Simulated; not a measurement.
Computed with DFT PBE, scalar-relativistic, plane waves, PAW. All cells share a 420 eV cutoff and Γ-centred k meshes spaced at most about 0.3 Å⁻¹ (about 0.25 or finer for metals, 2π included). No spin polarisation.

Each guess is relaxed in cell and atoms at zero pressure, on a coarse mesh first where it starts far from rest and then on a converged one. The steps can't lower the symmetry of the start, but it can rise. Energies are static (0 K, no zero-point motion).

Two unrelaxed guesses for Ta₂Bi₂O:

A.

```
Ta Bi O
1.0
     4.23115    0.00000    0.00000
    -2.11558    3.66428    0.00000
     0.00000    0.00000    7.69996
Ta Bi O
2 2 1
Direct
  0.00000 0.00000 0.35957
  0.00000 0.00000 0.07627
  0.33333 0.66667 0.78774
  0.66667 0.33333 0.78774
  0.00000 0.00000 0.71873
```

B.

```
Ta Bi O
1.0
     4.32959    0.00000    0.00000
     0.00000    4.32959    0.00000
     0.00000    0.00000    6.33251
Ta Bi O
2 2 1
Cartesian
  2.1648 2.1648 3.1663
  0.0000 0.0000 3.1663
  0.0000 2.1648 0.0000
  2.1648 0.0000 0.0000
  0.0000 0.0000 0.0000
```

Problem. Do they relax into the same structure? If not, which is lower?

Solution. No. B ends lower, by 297 meV/atom. A: P6mm at 23.9 Å³/atom → P6/mmm at 31.0 Å³/atom; B: P4/mmm at 23.7 Å³/atom → P4/mmm at 20.6 Å³/atom. Counting Bi or Ta atoms around O (for each partner element, those within 1.25 times its shortest distance or 1.15 times the sum of covalent radii, where it is the nearest in units of that sum or under 1.3; a plus sign parts groups by distance over the sum of covalent radii), the end of A has O 2 and the end of B has O 2+4. End of A. Conventional cell: a = 5.271 Å, c = 6.450 Å. Ta has 1 O at 1.92 Å, 1 Ta at 2.62 Å and 6 Bi at 3.31 Å; Bi has 3 Bi at 3.04 Å and 6 Ta at 3.31 Å; O is surrounded by 2 Ta at 1.92 Å. End of B. Conventional cell: a = 5.150 Å, c = 3.876 Å. Ta on its first site is surrounded by 8 Bi at 3.22 Å and 4 Ta at 3.64 Å; Bi is surrounded by 2 O at 2.58 Å and 8 Ta at 3.22 Å; O is surrounded by 2 Ta at 1.94 Å and 4 Bi at 2.58 Å; 1 more site not described.

Ends held by symmetry can be saddle points. Neither end is the lowest form computed: that has space group I4/mmm (No. 139) and lies 0.67 eV/atom below the better end. Even the lowest of the cells shown lies +0.11 eV/atom against the elements. These runs have no spin–orbit coupling, which can matter for Bi and Ta. Some types were kept out of the candidates beforehand, so the set may lack a known form.
